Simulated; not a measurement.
An ordered 4-atom cell of InBAs2 on the zincblende lattice (P-4m2), relaxed with r2SCAN, was run under altered settings. All numbers are computed, without spin polarisation but where a row says otherwise.

```xyz
4
Lattice="3.7579 0.0000 0.0000 0.0000 3.7579 0.0000 0.0000 0.0000 5.7597" Properties=species:S:1:pos:R:3 pbc="T T T"
B     0.0000    0.0000    0.0000
As    0.0000    1.8789    1.1196
In    1.8789    1.8789    2.8799
As    1.8789    0.0000    4.6402
```

The base run's other keys:
```yaml
kpoints:
  mp_grid: { grid: [4, 4, 2] }
hamiltonian:
  xc: hse06
scf:
  occupations: { method: fermi_dirac, width: 0.02 }
  n_extra_bands: 5
```

It takes 29 iterations with 1563 plane waves at 420 eV and 12 k points, and leaves a mean stress of -0.54 GPa. The gap over this mesh is 0.538 eV. It ran on 4 threads of Arm Neoverse V2 (shared host).

Outcomes, with energy and stress as changes against the base:
```
                                    setting            outcome  ΔF (meV/atom)  Δ mean stress (GPa)  gap on the mesh (eV)  iterations  wall time
PBE hybrid, exx coeff 1.0, omega 0.2078 1/Å          converged              –                 -6.0                 2.868          35       16 s
  PBE hybrid, exx coeff -0.2, omega 0.1 1/Å            refused              –                    –                     –           –     0.01 s
                         basis.ecutwfc: 200  converged, warned          +4591                 +1.2                 0.426          30      5.8 s
            kpoints.mp_grid.grid: [5, 5, 5]          converged            -21                 -0.1                 0.508          21       28 s
```
A dash marks a value that wasn't obtained or can't be compared. Stress is positive in compression. The base took 13 s. The base's mesh is coarse for a hybrid, so its own values aren't converged.

- PBE hybrid, exx coeff 1.0, omega 0.2078 1/Å. That is 100 % exact exchange, screened with ω = 0.2078 1/Å, against HSE06's 25 % screened at 0.208 1/Å. The mean stress moves by -6.0 GPa and the gap on the mesh by +2.329 eV (to 2.868). Totals of different functionals aren't comparable. The program warns that on this mesh the truncation of the exchange isn't bounded, so part of the change can be an error of the mesh.
- PBE hybrid, exx coeff -0.2, omega 0.1 1/Å. It is rejected at once. Error: invalid value for `hamiltonian.xc.exx.coeff`: must be finite and in (0, 1]; got -0.2
- basis.ecutwfc: 200. 529 plane waves in place of 1563. The free energy moves by +4591 meV an atom, the mean stress by +1.2 GPa (single components by up to 3.2) and the gap on the mesh by -0.113 eV (to 0.426). The basis is too small: these are errors of the cutoff. Warned: cutoff below recommended.
- kpoints.mp_grid.grid: [5, 5, 5]. The free energy moves by -21 meV an atom, the mean stress by -0.1 GPa (single components by up to 0.5) and the gap on the mesh by -0.030 eV (to 0.508). The difference shows how far the base mesh is converged.

No spin-orbit coupling is included; it can move band edges with weight on the heavy atoms by tenths of an eV.

The stress of a hybrid is loosely converged in these runs.

The meshes of the hybrids are coarse, so their gaps aren't converged to the digits shown.
